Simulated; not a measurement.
Zn started in the widest void in wurtzite ZnO, 97 atoms, charge +1

All numbers below come from an electronic-structure code, DFT, PBEsol, PAW, plane waves.

Command:

```sh
dft run in.yaml --threads 8 --pin off --max-ram 118750MiB --runs-dir r --events-out ev --progress --plain --backend cuda --devices 0, --max-vram 170GiB
```

The input less its lattice and atoms (starting moments on atoms near the defect: 1 μB in all):

```yaml
crystal:
  symmetry: { detect: false }
kpoints:
  mp_grid: { grid: [1, 1, 1], shift: [0.25, 0.25, 0.25] }
hamiltonian:
  xc: pbesol
total_charge: 1
magnetization:
  spin_polarized: true
scf:
  occupations: { method: fermi_dirac, width: 0.01 }
relax:
  f_tol: 0.03
  max_steps: 80
  escape_saddle: false
  adjacent_minimum: "off"
output:
  forces: true
  eigenvalues: true
  populations: true
  charged_corrections: { epsilon: 8.3 }
```

Start:

```
Zn O
1.0
     9.68977    0.00000    0.00000
     0.00000   11.18878    0.00000
     0.00000    0.00000   10.42904
Zn O
49 48
Direct
  0.16599 0.08712 0.25002
  0.16535 0.08197 0.74805
  0.99863 0.33186 0.25008
  0.00221 0.33538 0.74908
  0.50267 0.08625 0.24713
  0.50057 0.08437 0.74760
  0.33431 0.33250 0.25117
  0.33358 0.33323 0.75036
  0.16461 0.58238 0.24828
  0.16568 0.58319 0.74888
  0.00267 0.82952 0.25000
  0.99928 0.83371 0.74751
  0.83507 0.08555 0.24846
  0.83322 0.08287 0.74778
  0.66807 0.33085 0.25000
  0.66538 0.33161 0.75097
  0.50019 0.58278 0.24617
  0.49966 0.58366 0.75360
  0.33253 0.83318 0.24847
  0.33722 0.83484 0.75152
  0.83042 0.58706 0.24723
  0.83453 0.58351 0.74643
  0.66257 0.83283 0.25144
  0.66519 0.83186 0.75071
  0.00095 0.16883 0.49975
  0.00022 0.16645 0.00010
  0.33232 0.16656 0.49766
  0.33683 0.16712 0.99780
  0.16963 0.41542 0.50000
  0.16551 0.41758 0.99885
  0.99974 0.66883 0.49934
  0.99931 0.66670 0.00060
  0.66916 0.16727 0.50294
  0.66771 0.16870 0.99916
  0.49862 0.41772 0.49574
  0.49641 0.41759 0.99931
  0.33111 0.66604 0.49901
  0.33025 0.66656 0.99961
  0.16784 0.91545 0.49907
  0.16995 0.91982 0.99913
  0.83198 0.41665 0.49986
  0.83247 0.41765 0.99803
  0.66414 0.66773 0.50378
  0.66653 0.66948 0.00040
  0.50203 0.91670 0.49879
  0.49846 0.91569 0.99620
  0.83403 0.91838 0.49691
  0.83539 0.91657 0.99828
  0.66783 0.49976 0.59206
  0.00115 0.16748 0.18892
  0.99922 0.16523 0.69051
  0.33680 0.16839 0.18977
  0.33218 0.16557 0.68844
  0.16735 0.41621 0.18871
  0.16931 0.41775 0.68852
  0.99954 0.66844 0.18851
  0.00022 0.66811 0.68763
  0.66206 0.16572 0.18847
  0.66411 0.16898 0.68719
  0.49976 0.41743 0.18395
  0.50062 0.41482 0.69020
  0.33627 0.66886 0.18697
  0.33351 0.66446 0.68797
  0.16783 0.91744 0.19055
  0.16674 0.91608 0.68685
  0.83312 0.41886 0.19081
  0.83409 0.41665 0.68941
  0.66807 0.66931 0.18952
  0.66622 0.67173 0.68688
  0.49710 0.91979 0.18907
  0.49790 0.91524 0.69041
  0.83194 0.91696 0.18624
  0.83284 0.91553 0.68656
  0.16807 0.08527 0.43659
  0.16381 0.08543 0.93786
  0.99930 0.33364 0.43836
  0.99813 0.33213 0.93644
  0.50178 0.08154 0.43366
  0.50160 0.08477 0.93602
  0.33731 0.33151 0.43757
  0.33148 0.33004 0.93840
  0.16651 0.58514 0.43340
  0.16592 0.58443 0.93978
  0.99697 0.83334 0.43798
  0.00005 0.83318 0.93970
  0.83558 0.08085 0.43902
  0.83495 0.08270 0.93816
  0.66815 0.33280 0.43926
  0.66530 0.33520 0.93769
  0.49883 0.58375 0.43501
  0.49596 0.58428 0.93608
  0.32992 0.83136 0.43562
  0.33322 0.83069 0.93711
  0.83133 0.58264 0.43765
  0.83096 0.58303 0.93911
  0.66577 0.83236 0.44025
  0.66646 0.83335 0.93787
```

Steps:

| step | energy less the first (eV) | largest force component (eV/Å) |
| --- | --- | --- |
| start | 0.000 | 3.858 |
| 1 | -1.701 | 2.061 |
| 2 | -2.950 | 0.526 |
| 3 | -3.037 | 0.073 |
| 4 | -3.043 | 0.022 |

End:

```
Zn O
1.0
     9.68977    0.00000    0.00000
     0.00000   11.18878    0.00000
     0.00000    0.00000   10.42904
Zn O
49 48
Direct
  0.16650 0.08112 0.24575
  0.16638 0.08477 0.74731
  0.00483 0.33041 0.24089
  0.99916 0.33370 0.74796
  0.49823 0.08415 0.24762
  0.49864 0.08152 0.74845
  0.32816 0.33039 0.24077
  0.33380 0.33374 0.74791
  0.16655 0.58294 0.25018
  0.16647 0.58460 0.75110
  0.99957 0.83423 0.24880
  0.00165 0.83565 0.74967
  0.83477 0.08413 0.24761
  0.83416 0.08151 0.74848
  0.66658 0.33258 0.24957
  0.66641 0.32096 0.76194
  0.50000 0.58362 0.25111
  0.48805 0.59033 0.76346
  0.33346 0.83424 0.24879
  0.33118 0.83567 0.74965
  0.83309 0.58357 0.25127
  0.84478 0.59031 0.76333
  0.66651 0.84040 0.24189
  0.66640 0.83398 0.74879
  0.00429 0.16121 0.49847
  0.99996 0.16630 0.99524
  0.32892 0.16120 0.49849
  0.33319 0.16629 0.99521
  0.16666 0.41879 0.50096
  0.16660 0.41741 0.99428
  0.99912 0.66638 0.49996
  0.00222 0.66872 0.00452
  0.66662 0.16722 0.49886
  0.66657 0.16384 0.00237
  0.48011 0.40507 0.48154
  0.49886 0.41622 0.00457
  0.33423 0.66634 0.49992
  0.33086 0.66875 0.00447
  0.16660 0.91185 0.49764
  0.16654 0.91746 0.99821
  0.85317 0.40515 0.48201
  0.83432 0.41624 0.00458
  0.66666 0.69053 0.48156
  0.66660 0.66856 0.00573
  0.49537 0.92268 0.49897
  0.49916 0.91698 0.99649
  0.83778 0.92271 0.49899
  0.83395 0.91699 0.99649
  0.66626 0.50205 0.59522
  0.00096 0.16499 0.18413
  0.99858 0.16833 0.68700
  0.33204 0.16496 0.18410
  0.33416 0.16831 0.68702
  0.16650 0.41895 0.18324
  0.16643 0.41769 0.68919
  0.99898 0.66614 0.19312
  0.00161 0.66840 0.68863
  0.66649 0.16714 0.19092
  0.66639 0.16397 0.68757
  0.49894 0.41637 0.19443
  0.50679 0.42071 0.68491
  0.33406 0.66617 0.19305
  0.33129 0.66842 0.68860
  0.16650 0.91462 0.18705
  0.16639 0.91844 0.68662
  0.83413 0.41639 0.19442
  0.82602 0.42073 0.68488
  0.66658 0.66894 0.19568
  0.66644 0.66096 0.68548
  0.49771 0.91845 0.18548
  0.49991 0.91499 0.68752
  0.83530 0.91843 0.18548
  0.83290 0.91500 0.68753
  0.16661 0.07719 0.43507
  0.16657 0.08342 0.93567
  0.01240 0.32596 0.43138
  0.99797 0.33458 0.93611
  0.49952 0.08773 0.43693
  0.50078 0.08367 0.93683
  0.32079 0.32592 0.43130
  0.33522 0.33457 0.93608
  0.16664 0.58363 0.43987
  0.16657 0.58517 0.93940
  0.99757 0.83152 0.43822
  0.00025 0.83285 0.93816
  0.83369 0.08774 0.43690
  0.83238 0.08369 0.93684
  0.66669 0.33915 0.44411
  0.66659 0.33326 0.94566
  0.50708 0.58038 0.44617
  0.49977 0.58390 0.94696
  0.33559 0.83148 0.43821
  0.33285 0.83286 0.93813
  0.82620 0.58038 0.44636
  0.83339 0.58390 0.94690
  0.66657 0.84998 0.43235
  0.66655 0.83192 0.93723
```

The calculation finished and met its thresholds.

Time: 7.7 s of wall time on one NVIDIA GB200 with 8 processor threads, on a host shared with other runs; peak host memory 2.1 GiB.

How much energy did the relaxation gain, and which atom moved most?

3.04 eV in 4 steps, from a start with small random displacements (neighbours that lie too close to an added atom are first pushed off); atom 43 (Zn) moved 0.35 Å, the median atom 0.05 Å (drift of the whole cell removed).

The moment started at 1 μB and ended at 0.0 μB; no other spin state is shown. The program warned that the state may not be the lowest. The one k point has no symmetry partners, which can distort the end along one axis.
